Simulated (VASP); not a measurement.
Input of a VASP 6.6.1 run:

INCAR

```
PREC     = Accurate       # precision mode
ENCUT    = 520            # plane-wave cutoff, eV
EDIFF    = 1E-7           # SCF threshold, eV
ISMEAR   = 0              # smearing method
SIGMA    = 0.1            # smearing width, eV
LREAL    = F              # projectors in reciprocal space
LASPH    = T              # aspherical terms in the spheres
NELM     = 100            # most SCF steps
ALGO     = Normal         # electronic algorithm
ISIF     = 2              # what is computed and relaxed
LWAVE    = F              # write WAVECAR
LCHARG   = F              # write CHGCAR
GGA      = PE             # functional
NBANDS   = 32             # bands
```

Contents of KPOINTS:

```
Automatic mesh
0
Gamma
  4 4 4
```

The input POSCAR:

```
Ca4F
1.0
    0.0000000000      3.8617020200      3.8617020200
    3.8617020200      0.0000000000      3.8617020200
    3.8617020200      3.8617020200      0.0000000000
Ca F
4 1
Direct
    0.3763068000      0.3763068000      0.3763068000
    0.3763068000      0.3763068000      0.8710795900
    0.3763068000      0.8710795900      0.3763068000
    0.8710795900      0.3763068000      0.3763068000
    0.5000000000      0.5000000000      0.5000000000
```

Potentials or basis: VASP PAW PBE potentials, release 64 (Ca_sv, F).

Command:

```console
$ cat potpaw_PBE.64/Ca_sv/POTCAR potpaw_PBE.64/F/POTCAR > POTCAR
$ mpirun -np 1 vasp_std > vasp.out
```

(1) What does it give for the pressure?

(2) Estimate the largest force.

(3) Estimate the band gap on the k mesh.

## Answers

(1) 63.3 GPa.

(2) 15.872 eV/Å.

(3) none (metal or under the smearing width).

Caveat: the pressure on the cell as given is tens of GPa; an odd number of electrons without spin polarisation forces a metal; a magnetic or distorted state may lie lower.

Run time: the PBE single point behind this (5 atoms in its input) took 52 s of wall time on one MPI rank of AMD EPYC 7R43 (Zen 3). The host was shared, so the time is rough.
